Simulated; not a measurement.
## What a trial cell of Ba3ReAs3 relaxes into

The calculation used DFT PBE, scalar-relativistic, plane waves, PAW. Cutoff 420 eV, Γ-centred k mesh, Gaussian smearing, no spin polarisation in the final step.

The start puts Ba3ReAs3 on the sites of a reported Ca3PCl3 cell (Pm-3m, No. 221), with Re in place of P, Ba in place of Ca, As in place of Cl, at a guessed volume.

```
CELL_PARAMETERS angstrom
5.85081 0.00000 0.00000
0.00000 5.85081 0.00000
0.00000 0.00000 5.85081
ATOMIC_POSITIONS crystal
Ba 0.50000 0.00000 0.00000
Ba 0.00000 0.50000 0.00000
Ba 0.00000 0.00000 0.50000
Re 0.00000 0.00000 0.00000
As 0.00000 0.50000 0.50000
As 0.50000 0.00000 0.50000
As 0.50000 0.50000 0.00000
```

Cell and atoms relax at zero pressure; the relaxation can't lower the symmetry of the start. After a coarse first stage the cell is made exact in the group found at 0.06 Å.

The zero of energy is the elements' standard structures at the same level; no fitted shifts are applied.

Question: Describe the relaxed structure.

Answer: It keeps Pm-3m (No. 221). Conventional cell: a = 6.458 Å. Ba has 2 Re at 3.23 Å and 4 As at 3.23 Å; around Re lie 6 Ba at 3.23 Å; As has 4 Ba at 3.23 Å.

Space group Pm-3m (No. 221). a = 6.458 Å, b = 6.458 Å, c = 6.458 Å, α = 90.00°, β = 90.00°, γ = 90.00°
```tsv
atom	site	symmetry	x	y	z
Ba	3d	4/mm.m	0.5000	0.0000	0.0000
Re	1a	m-3m	0.0000	0.0000	0.0000
As	3c	4/mm.m	0.0000	0.5000	0.5000
```

Question: What are its volume, energy, density and gap?

Answer: The volume per atom is 38.48 Å³, the density is 5.07 g/cm³ and the energy over the elements is 0.80 eV/atom. The gap on the 6×6×6 mesh is 0 eV (a metal).

The final run used a 6×6×6 mesh on its 7-atom cell and 0.10 eV smearing. The k mesh leaves about 4 meV/atom of noise in metals. Spin–orbit coupling is left out. Symmetry constrained the relaxation, so the result can be a saddle point.

Cost: 3 runs of about 2.6 core-minutes in all, on Arm Neoverse V1 (shared hosts).